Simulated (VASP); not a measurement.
# KH in VASP 6.6.1, single-point calculation

INCAR

```
NELM = 120
ISIF = 2
PREC = Accurate
LWAVE = .FALSE.
NBANDS = 12
ISMEAR = 1
LREAL = .TRUE.
METAGGA = MBJ
LASPH = .TRUE.
NSW = 0
LCHARG = .FALSE.
ENCUT = 520
SIGMA = 0.05
EDIFF = 1E-7
IBRION = -1
```

KPOINTS

```
KPOINTS created by Atomic Simulation Environment
0
Gamma
8 8 8
0 0 0
```

POSCAR

```
K  H
 1.0000000000000000
     0.0000000000000000    2.8291145075731059    2.8291145075731059
     2.8291145075731059   -0.0000000000000000    2.8291145075731059
     2.8291145075731059    2.8291145075731059    0.0000000000000000
 K   H
   1   1
Cartesian
  0.0000000000000000  0.0000000000000000  0.0000000000000000
  2.8291145075731059  2.8291145075731059  2.8291145075731059
```

The recommended PBE PAW datasets give the neutral cell 10 valence electrons.

Command

```
mpirun -np 1 vasp_std
```

**Question.** How does this run end, and what does it give?

**Answer.** It converged. Results: gap between bands v and c on the k mesh 6.10 eV; least direct gap on the k mesh 6.10 eV. Band v is the last that the valence electrons fill when counted band by band, and c is the next.

OSZICAR

```
N       E                     dE             d eps       ncg     rms          rms(c)
DAV:   1     0.981141062684E+02    0.98114E+02   -0.45473E+03   696   0.734E+02
DAV:   2     0.452436841050E+02   -0.52870E+02   -0.51677E+02   836   0.203E+02
DAV:   3     0.432945810489E+02   -0.19491E+01   -0.19415E+01  1140   0.287E+01
DAV:   4     0.432659907169E+02   -0.28590E-01   -0.28569E-01   940   0.303E+00
DAV:   5     0.432651045117E+02   -0.88621E-03   -0.88619E-03   988   0.297E-01    0.675E+00
DAV:   6     0.419151815806E+02   -0.13499E+01   -0.13722E+01   888   0.262E+01    0.554E+00
DAV:   7     0.427735332621E+02    0.85835E+00   -0.26350E+00   856   0.120E+01    0.350E+00
DAV:   8     0.428944079707E+02    0.12087E+00   -0.32794E-01   812   0.398E+00    0.293E+00
DAV:   9     0.433123759590E+02    0.41797E+00   -0.31034E-01   804   0.437E+00    0.241E+00
DAV:  10     0.438114587918E+02    0.49908E+00   -0.26021E-01   932   0.386E+00    0.213E+00
...
DAV:  93     0.447569958838E+02   -0.80621E-06    0.20437E-13   348   0.810E-06    0.293E-06
DAV:  94     0.447569948830E+02   -0.10008E-05   -0.23608E-12   348   0.268E-06    0.144E-06
DAV:  95     0.447569935419E+02   -0.13411E-05    0.42004E-14   348   0.589E-06    0.908E-07
DAV:  96     0.447569925142E+02   -0.10277E-05   -0.16868E-12   348   0.625E-06    0.909E-07
DAV:  97     0.447569918370E+02   -0.67714E-06    0.23310E-12   348   0.460E-06    0.674E-07
DAV:  98     0.447569914016E+02   -0.43538E-06    0.12248E-12   348   0.262E-06    0.568E-07
DAV:  99     0.447569910688E+02   -0.33280E-06    0.16348E-13   348   0.185E-06    0.350E-07
DAV: 100     0.447569907171E+02   -0.35178E-06    0.28944E-12   348   0.167E-06    0.130E-07
DAV: 101     0.447569906513E+02   -0.65749E-07    0.14279E-12   348   0.147E-06
   1 F= 0.44756991E+02 E0= 0.44756807E+02  d E =0.549551E-03
```

The MBJ potential has no energy functional, so only its levels carry meaning.

On sound settings PBE gives a gap of 3.44 eV on its mesh and a pressure of 0.3 GPa for the intended cell.

Cost: the VASP run behind this (2 atoms in its input) took 3.7 min of wall time on one MPI rank of Intel Xeon Platinum 8488C. The host was shared with other jobs, which can slow a run.
